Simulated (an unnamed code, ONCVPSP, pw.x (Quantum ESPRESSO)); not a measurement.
What a changed setting does to a pw.x run (diamond Si)

Potential: optimised norm-conserving Vanderbilt (ONCV), ONCVPSP 4.0.1, PBEsol; core [Ne], reference 3s2 3p2; waves: 3s: rc 1.65 bohr, ncon 4, nbas 9, qcut 3.8 1/bohr, 2 projectors, debl 2.7 Ha; 3p: rc 2.20 bohr, ncon 4, nbas 8, qcut 3.1 1/bohr, 1 projector; d scattering state at 0.1 Ha: rc 2.05 bohr, ncon 4, nbas 8, qcut 4.4 1/bohr, 2 projectors, debl 3.7 Ha; local part: polynomial inside 1.30 bohr (lpopt 5, dvloc0 9 Ha); core correction: Teter function fitted to the true core (icmod 2), fcfact 0.75.

The reference run (k-mesh 9³, cutoffs 95/380 Ry, Fermi–Dirac 0.01 Ry, mixing_beta 0.4, conv_thr 1e-9, no spin) gives -0.22 GPa at 20.005 Å³/atom, where all-electron LAPW gives 0.14 GPa. This run, with its own iteration cap, changes k-mesh points per axis to 1, a wrong or extreme entry chosen on purpose.

```
&control
  calculation='scf', prefix='x', pseudo_dir='./', outdir='./tmp', tstress=.true., disk_io='none'
/
&system
  ibrav=0, nat=2, ntyp=1, ecutwfc=95, ecutrho=380, nbnd=11,
  occupations='smearing', smearing='fd', degauss=0.01
/
&electrons
  conv_thr=1e-09, mixing_beta=0.4, electron_maxstep=70
/
ATOMIC_SPECIES
Si 1.0 Si.UPF
CELL_PARAMETERS angstrom
  0.00000000 2.71464380 2.71464380
  2.71464380 0.00000000 2.71464380
  2.71464380 2.71464380 0.00000000
ATOMIC_POSITIONS crystal
Si 0.0000 0.0000 0.0000
Si 0.2500 0.2500 0.2500
K_POINTS automatic
1 1 1 0 0 0
```

```bash
pw.x < Si.scf.in > Si.scf.out
```

Problem. How does the run end?

Solution. It converges in 8 iterations; the free energy moves by +8.62 eV/atom and the pressure by +41.55 GPa. The result is not a property of the crystal.

```
Message from routine setup:
     using ibrav=0 with symmetry is DISCOURAGED, use correct ibrav instead
     lattice parameter (alat)  =       7.2548  a.u.
     unit-cell volume          =     270.0009 (a.u.)^3
     number of electrons       =         8.00
     number of Kohn-Sham states=           11
     kinetic-energy cutoff     =      95.0000  Ry
     charge density cutoff     =     380.0000  Ry
     scf convergence threshold =      1.0E-09
     Exchange-correlation= PBESOL
     number of k points=     1  Fermi-Dirac smearing, width (Ry)=  0.0100
     iteration #  1     ecut=    95.00 Ry     beta= 0.40
     total energy              =     -19.96843461 Ry
     estimated scf accuracy    <       0.32053364 Ry
     iteration #  2     ecut=    95.00 Ry     beta= 0.40
     total energy              =     -19.94119936 Ry
     estimated scf accuracy    <       0.09626604 Ry
     iteration #  3     ecut=    95.00 Ry     beta= 0.40
     total energy              =     -19.94808784 Ry
     estimated scf accuracy    <       0.00098368 Ry
     [... 2 iterations left out ...]
     iteration #  6     ecut=    95.00 Ry     beta= 0.40
     total energy              =     -19.94822715 Ry
     estimated scf accuracy    <       0.00000003 Ry
     iteration #  7     ecut=    95.00 Ry     beta= 0.40
     total energy              =     -19.94822715 Ry
     estimated scf accuracy    <       0.00000011 Ry
     iteration #  8     ecut=    95.00 Ry     beta= 0.40
     the Fermi energy is     8.2582 ev
!    total energy              =     -19.94822716 Ry
     estimated scf accuracy    <          3.9E-10 Ry
     smearing contrib. (-TS)   =      -0.00037341 Ry
     The total energy is F=E-TS. E is the sum of the following terms:
     one-electron contribution =       5.97981865 Ry
     hartree contribution      =       1.66676543 Ry
     xc contribution           =     -10.79328983 Ry
     ewald contribution        =     -16.80114799 Ry
     convergence has been achieved in   8 iterations
          total   stress  (Ry/bohr**3)                   (kbar)     P=      413.27
     Message from routine punch:
     Nothing written, as per user request (disk_io='none')
```

The run took about 3.4 s on one core of a shared host (Intel(R) Xeon(R) Processor @ 2.60GHz, 24 threads, 32 GiB, load 8).

Quantum ESPRESSO was version 7.5.
